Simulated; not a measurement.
# What hybrid functionals make of SnF$_{4}$

Space group I4/mmm (No. 139). a = 4.103 Å, b = 4.103 Å, c = 7.727 Å, α = 90.00°, β = 90.00°, γ = 90.00°
```
atom  site  symmetry       x       y       z
  Sn    2a     4/mmm  0.0000  0.0000  0.0000
   F    4c      mmm.  0.0000  0.5000  0.0000
   F    4e       4mm  0.0000  0.0000  0.2462
```

All runs: unnamed code, plane waves and PAW, scalar-relativistic (no spin–orbit coupling), 4×4×4 k-mesh, Gaussian smearing of 0.05 eV, no spin polarisation. Semilocal reference PBE: gap 3.27 eV, pressure 4.0 GPa. The hybrids carry no U.

Task: Order these functionals by the gap that they give, smallest first.
A. wPBEh
B. PBE0-type hybrid with an exact-exchange fraction taken as 1/ε∞
C. PBE0
D. HSE06 + D3(BJ)

Result: A (5.39 eV), D (5.45 eV), C (6.21 eV), B (8.00 eV).

Task: What are the full results?

Result: 
| functional | gap | pressure (GPa) | cutoff (eV) | core-seconds |
| --- | --- | --- | --- | --- |
| wPBEh | 5.39 eV | -1.7 | 420 | 34 |
| HSE06 + D3(BJ) | 5.45 eV | -3.4 | 420 | 34 |
| PBE0 | 6.21 eV | -1.9 | 420 | 33 |
| PBE0-type hybrid with an exact-exchange fraction taken as 1/ε∞ | 8.00 eV | -5.1 | 420 | 85 |

In the PBE0 form the gap grows almost linearly with the exact-exchange fraction, by 1.19 eV for each tenth. HSE06 has the same quarter of exact exchange as PBE0 but screens its long-range part, and its gap is 0.76 eV narrower. The dielectric-dependent PBE0 form takes the fraction 0.395 = 1/ε∞, that is ε∞ = 2.5. On shared hosts the hybrid runs at the reference's cutoff took roughly 17 to 44 times the core time of the semilocal one on the same mesh, with some more bands.

Caveats: core times come from shared hosts and scatter; gaps are read on a coarse mesh; stress loosely converged; the cell was built on a prototype listed for this compound, which may not be its ambient form.

The gap of SnF₄ depends strongly on how much exact exchange is kept and over what range, rising from 3.27 eV in PBE to 8.00 eV in the dielectric-dependent hybrid. In a fluoride of Sn(IV), the valence band top is mainly F 2p, while the conduction band bottom has Sn 5s character mixed antibondingly with F 2p. Exact exchange lowers the filled fluorine states relative to this empty band, and the weak electronic screening of such an ionic solid probably leaves much of its long-range part in force. This suggests that the screened hybrids underestimate the quasiparticle gap, though the spread alone doesn't establish which value is right.

The pressure changes sign between PBE and every hybrid, so the same cell tends to expand in the former and contract in the latter. The stronger contraction with HSE06 + D3(BJ) than with wPBEh may come from the dispersion term or from the functional itself. None of these gaps gives the optical onset, which electron–hole attraction would place lower.

Hardware used for the timed runs behind this: 4 threads of Arm Neoverse V2. The machines were shared, and the program was a development build.
